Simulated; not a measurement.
The calculation used DFT PBE, scalar-relativistic, plane waves, PAW. Settings: cutoff 420 eV, Γ-centred meshes spaced at most about 0.3 Å⁻¹, and about 0.25 Å⁻¹ or finer for metals (2π included), Gaussian smearing. No spin polarisation in the final relaxations.

Each of these unrelaxed guesses is relaxed in cell and atoms within its symmetry. A guess keeps its type if space group and coordination stay and the shape of the cell changes little (axis ratios within about 15 %, angles within 6°); the volume may change.

1. Cd5Te3Se2

```
Cd Te Se
1.0
    -2.14773    2.14773   15.18671
     2.14773   -2.14773   15.18671
     2.14773    2.14773  -15.18671
Cd Te Se
5 3 2
Direct
  0.80000 0.80000 0.00000
  0.40000 0.40000 0.00000
  0.00000 0.00000 0.00000
  0.60000 0.60000 0.00000
  0.20000 0.20000 0.00000
  0.95000 0.45000 0.50000
  0.55000 0.05000 0.50000
  0.75000 0.25000 0.50000
  0.35000 0.85000 0.50000
  0.15000 0.65000 0.50000
```

2. Al2In3Sb5

```
Al In Sb
1.0
     2.09006    1.20670   17.06530
    -2.09006    1.20670   17.06530
     0.00000   -2.41340   17.06530
Al In Sb
2 3 5
Direct
  0.00000 0.00000 0.00000
  0.80000 0.80000 0.80000
  0.60000 0.60000 0.60000
  0.20000 0.20000 0.20000
  0.40000 0.40000 0.40000
  0.95000 0.95000 0.95000
  0.55000 0.55000 0.55000
  0.15000 0.15000 0.15000
  0.75000 0.75000 0.75000
  0.35000 0.35000 0.35000
```

3. InGaTe2

```
In Ga Te
1.0
    -2.81445    2.91148    4.06227
     2.81445   -2.91148    4.06227
     2.81445    2.91148   -4.06227
In Ga Te
1 1 2
Direct
  0.00000 0.00000 0.00000
  0.50000 0.00000 0.50000
  0.00000 0.50000 0.50000
  0.50000 0.50000 0.00000
```

Q: Which guesses survive the relaxation?

A: Guesses 1 and 2 keep their type.

| guess | kept | start group | end group | V start (Å³/atom) | V end | b/a and c/a, end over start | nearest neighbours start | nearest neighbours end |
| --- | --- | --- | --- | --- | --- | --- | --- | --- |
| 1 | yes | I-4m2 | I-4m2 | 28.0 | 33.5 | 1.00, 1.00 | Cd 4, Se 4, Te 4 | Cd 4, Se 4, Te 4 |
| 2 | yes | R3m | R3m | 25.8 | 33.8 | 1.00, 1.00 | Al 4, In 4, Sb 4 | Al 4, In 4, Sb 4 |
| 3 | no | Immm | I4/mmm | 33.3 | 29.5 | - | Ga 4, In 4, Te 4 | Ga 6, In 6, Te 6 |

Neighbours count within 15 % of an atom's shortest distance; end groups are read at 0.02 Å (0.05 Å in metals).

These runs have no spin–orbit coupling, which can matter for Sb and Te. Cells relaxed within their symmetry can be saddle points.

Cost: 3 of the runs behind this (PBE cell relaxation; inputs of 4 to 10 atoms) took 78 s to 8.6 min of wall time each, on 1 to 4 threads of various AMD EPYC, Arm Neoverse and Intel Xeon processors. Launch command of the longest: `dft run input.yaml --threads 4 --pin off --max-ram 8192MiB --backend cpu --events-out ev --progress --plain --runs-dir out`. The hosts were shared, and the program was a development build.
